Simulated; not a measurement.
Method: DFT PBE, scalar-relativistic, plane waves, PAW. Settings of the last relaxation (12-atom cell): 420 eV, 6×6×4 k points, Gaussian smearing of 0.02 eV, no spin polarisation.

Formation energies are uncorrected and count from the elements' standard states at the same level.

Q: Suggest a trial structure for a tetragonal wide-gap insulator that holds Si and 1 more element, with a gap near 5.1 eV, a formation energy near −2.60 eV/atom and about 12 Å³ per atom, in a cell of 12 atoms. Its symmetry should be P-42c (No. 112).

A: SiO2, space group P-42c (No. 112). Si on a site of symmetry 222 has 4 O at 1.65 Å; around Si on a site of symmetry -4 lie 4 O at 1.65 Å; O is surrounded by 2 Si at 1.65 Å.

```cif
data_structure
_symmetry_space_group_name_H-M 'P 1'
_symmetry_Int_Tables_number 1
_cell_length_a 4.3605
_cell_length_b 4.3605
_cell_length_c 7.7428
_cell_angle_alpha 90.000
_cell_angle_beta 90.000
_cell_angle_gamma 90.000
_cell_volume 147.22
loop_
_atom_site_label
_atom_site_type_symbol
_atom_site_fract_x
_atom_site_fract_y
_atom_site_fract_z
_atom_site_occupancy
Si1 Si 0.50000 0.00000 0.75000 1
Si2 Si 0.00000 0.50000 0.25000 1
Si3 Si 0.00000 0.00000 0.00000 1
Si4 Si 0.00000 0.00000 0.50000 1
O1 O 0.26091 0.17633 0.88165 1
O2 O 0.73909 0.82367 0.88165 1
O3 O 0.26091 0.82367 0.61835 1
O4 O 0.73909 0.17633 0.61835 1
O5 O 0.82367 0.26091 0.11835 1
O6 O 0.17633 0.73909 0.11835 1
O7 O 0.17633 0.26091 0.38165 1
O8 O 0.82367 0.73909 0.38165 1
```

The volume per atom is 12.27 Å³, the density is 2.71 g/cm³ and the formation energy is −2.602 eV/atom. The gap on the 6×6×4 mesh of the 12-atom cell is 5.15 eV.

The cell was found from a structure generator's guess, not taken from experiment. Other answers may fit too; this one was computed.

Kohn–Sham gaps at this level usually fall short of measured ones. This cell was reached by moving the atoms of another relaxed cell at random and relaxing again, last within the group found; it had no such test of its own.

Wall times with 12 atoms in the input, where recorded: PBE single point, 4.9 s; PBE cell relaxation, 55 s. They ran on one thread of Intel Xeon Platinum 8259CL (Skylake/Cascade Lake). Launch command: `dft run input.yaml --threads 1 --pin off --max-ram 2560MiB --backend cpu --events-out ev --progress --plain --runs-dir out`. This isn't a like-for-like benchmark. The hosts were shared with other jobs. The program was a development build.
